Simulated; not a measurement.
# What a trial cell of InO₂ relaxes into

Computed with an electronic-structure code, DFT r2SCAN, scalar-relativistic, plane waves, PAW. Cutoff 500 eV, Γ-centred k mesh, Gaussian smearing, collinear spin, first started from parallel moments.

The start puts InO₂ on the cadmium chloride structure type (R-3m, No. 166), with In in place of Cd, O in place of Cl, at a guessed volume.

```
CELL_PARAMETERS angstrom
1.55941 0.90033 4.70982
-1.55941 0.90033 4.70982
0.00000 -1.80065 4.70982
ATOMIC_POSITIONS crystal
In 0.00000 0.00000 0.00000
O 0.75000 0.75000 0.75000
O 0.25000 0.25000 0.25000
```

Steps on the 6×6×6 mesh (3 atoms). 12 of 13 steps are shown, and the free energy counts from the last. Trial steps that were taken back and renewals of the plane-wave basis can be among the rows.

```tsv
step	ΔF (meV/atom)	V (Å³/atom)	P (GPa)	largest force component (eV/Å)
1	278.9	13.22	5.73	0.757
2	144.2	14.06	2.10	0.222
3	109.3	14.04	-1.14	0.012
4	89.3	13.45	-1.08	0.079
5	69.3	12.81	-0.35	0.071
6	50.3	12.25	0.92	0.024
8	13.3	11.75	-0.20	0.221
9	19.3	11.35	5.85	0.346
10	8.2	11.70	-0.01	0.016
11	1.0	11.70	0.93	0.018
12	0.0	11.76	-0.04	0.002
13	0.0	11.76	-0.04	0.002
```

The cell was then made exact in the group found at 0.06 Å. A final relaxation ran on a 16×16×16 mesh. The relaxed crystal, Fm-3m (No. 225):

Space group Fm-3m (No. 225). a = 5.205 Å, b = 5.205 Å, c = 5.205 Å, α = 90.00°, β = 90.00°, γ = 90.00°
| atom | site | symmetry | x | y | z |
| --- | --- | --- | --- | --- | --- |
| In | 4a | m-3m | 0.0000 | 0.0000 | 0.0000 |
| O | 8c | -43m | 0.2500 | 0.2500 | 0.7500 |

For InO₂, the volume per atom is 11.75 Å³, the density is 6.91 g/cm³ and the energy over the elements is -1.10 eV/atom. The gap on the 16×16×16 mesh is 0 eV (a metal). The net moment per atom is 0.33 μB and the largest site moment is 0.52 μB.

Formation energies are uncorrected and refer to the elements' standard structures at the same level (O₂ as a molecule).

The final run used a 16×16×16 mesh on its 3-atom cell and 0.10 eV smearing. For metals, differences of a few meV/atom aren't resolved. The magnetic state reached may not be the lowest.

A structure relaxed within its symmetry needn't be a true minimum.

Cost: 3 runs of about 1.7 core-minutes in all, on Intel Xeon 6975P-C (Granite Rapids) (shared hosts).